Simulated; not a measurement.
**Ge₂Mo, settings compared**

The command:

```bash
dft run input.yaml --threads 1 --pin off --max-ram 2560MiB --backend cpu --events-out ev --progress --plain --runs-dir out
```

The input file (plane waves):

```yaml
crystal:
  lattice:
    - [1.871299, 3.241181, 0.0]
    - [-1.871299, 3.241181, 0.0]
    - [0.0, 0.0, 3.997826]
  atoms:
    - { symbol: Mo, position: [0.0, 0.0, 0.0] }
    - { symbol: Ge, position: [0.3333, 0.3334, 0.5] }
    - { symbol: Ge, position: [0.6666, 0.6667, 0.5] }
  symmetry: { tolerance: 0.0003 }
kpoints:
  mp_grid: { grid: [6, 6, 5], shift: [0, 0, 0] }
magnetization:
  spin_polarized: false
scf:
  occupations: { method: methfessel_paxton, width: 0.0451 }
hamiltonian:
  pseudopotentials: { kind: paw }
  xc: r2scan
basis:
  ecutwfc: 500
output:
  forces: true
  stress: true
  eigenvalues: true
```

Origin of the cell: a known structure type with other elements, at an estimated volume, so it need not be a known compound.

Output of this run (shortened):

```
SCF iter   1: F=—  HF=-13568.452977 eV  Δρ=1.09e-2  dr2=7.55e-2  dr2_τ=2.49e-2
SCF iter   2: F=—  HF=-13568.474645 eV  S|Δr|=    0.00e0  Δρ=7.24e-3  dr2=3.22e-2  dr2_τ=5.55e-3  defer=7
SCF iter   3: F=—  HF=-13568.470507 eV  S|Δr|=    0.00e0  Δρ=3.57e-3  dr2=3.17e-3  dr2_τ=2.38e-4  defer=7
SCF iter   4: F=—  HF=-13568.471089 eV  S|Δr|=    0.00e0  Δρ=1.30e-3  dr2=6.13e-4  dr2_τ=5.41e-5  defer=7
SCF iter   5: F=—  HF=-13568.471158 eV  S|Δr|=    0.00e0  Δρ=3.82e-4  dr2=2.23e-5  dr2_τ=1.25e-6  defer=7
SCF iter   6: F=—  HF=-13568.471187 eV  S|Δr|=    0.00e0  Δρ=1.44e-4  dr2=3.77e-6  dr2_τ=3.42e-7  defer=7
SCF iter   7: F=—  HF=-13568.471194 eV  S|Δr|=    0.00e0  Δρ=3.45e-5  dr2=2.98e-7  dr2_τ=2.04e-8  defer=7
SCF iter   8: F=-13568.471194 eV  HF=-13568.471194 eV  S|Δr|=    0.00e0  Δρ=1.03e-5  dr2=3.53e-8  dr2_τ=1.98e-9
SCF 1 converged in 8 iterations: F = -13568.471194 eV  dr2 = 3.53e-8
SCF converged after 8 iterations
Stability not checked: this state was not tested for a lower state beside it, because cold or Methfessel-Paxton smearing, or corrected tetrahedra, fill the levels in a way that the test cannot read (fill_not_monotonic; […]
Free energy (F): -13568.471194 eV
Harris-Foulkes:  -13568.471194 eV  (|F-HF|=8.88e-9)
Internal energy: -13568.471436 eV  (E = F + TS)
E sigma→0 (E₀):  -13568.471254 eV
Entropy (-TS):   0.000242 eV (0.081 meV/atom)
Fermi energy:    16.300804 eV
--- Per-component energies (eV) ---
  E_band       = -266.454535
  E_kinetic    = 671.085954
  E_local      = -5200.748839  (includes V_loc(G=0)·N_el)
  E_nonlocal   = 990.682842
  E_hartree    = 2221.376037
  E_xc         = -318.739138
  E_vxc        = -395.062336  (∫ρ·V_xc dr)
  E_paw        = -7288.339670  (= ΣΔE_a)
  E_vpaw       = -800.078252  (= ΣTr[D̂ρ^β])
  E_aug_tail   = 0.000036  (compensation charges beyond the density's cutoff)
  E_vtau       = 24.909772  (kinetic-family band-sum trace: ∫τ·v_τ [+ j·A + Jᵃ·Aᵃ] dr)
  E_ewald      = -4641.395923
  E_core_change = -2.392735  (= ΣΔE_core)
  E_smearing   = 0.000242  (= −TS)
  Σ components = -13568.471194   (vs F -13568.471194, Δ=0.00e0)
--- Forces (eV/Å), atoms counted from 1 ---
  atom   1  Mo    -0.000000    -0.000000     0.000000
  atom   2  Ge    -0.000000     0.000000     0.000000
  atom   3  Ge     0.000000    -0.000000     0.000000
  max |Σ_I F_I| component: 9.25e-18 eV/Å
--- Stress (GPa, compression-positive) ---
       31.850983      -0.000000       0.000000
       -0.000000      31.850983       0.000000
        0.000000       0.000000     -11.106613
  P = ⅓ Tr σ = 17.5318 GPa (175.318 kbar)
```

The same input was run again with these changes:

1. `hamiltonian.xc` r2scan → rpbe; `hamiltonian.hubbard` default → { sites: [{ species: Mo, l: d, u_eff: 4.0 }], double_counting: fll }
2. `basis.ecutwfc` 500 → "800 eV"; `basis.ecutrho_ratio` default → 6
3. `scf.lower_state_search` default → standard; `hamiltonian.xc` r2scan → lda
4. `basis.ecutwfc` 500 → "200 eV"; `hamiltonian.hubbard` default → { sites: [{ species: Mo, l: d, u_eff: 3.0 }], double_counting: fll }

```csv
run,end,SCF iterations,P (GPa),max force component (eV/Å),moment (μB),ΔE(σ→0) (meV/atom)
base,converged,8,17.53,0.000,–,0
1,converged,15,27.44,0.000,–,–
2,converged,8,17.51,0.000,–,-2.09
3,converged,7,12.01,0.000,–,–
4,converged,12,19.42,0.000,–,–
```

Energies are compared only where functional, datasets, charge and starting cell are the same.

Not properties of the system: run 4 (too coarse or loose: `basis.ecutwfc` = "200 eV").

Caveats of the base run: no moments, though an odd count or open d shells may carry them; the k mesh is coarse if the cell is a metal.

Run 1: forces of this functional can be a tenth off on datasets made under PBE.
Run 4: the cutoff lies below the datasets' advice.

The base run ran for 4.5 s on 1 thread of Arm Neoverse V2, with other jobs on the host, peak memory 0.43 GiB, from the program's own first density.
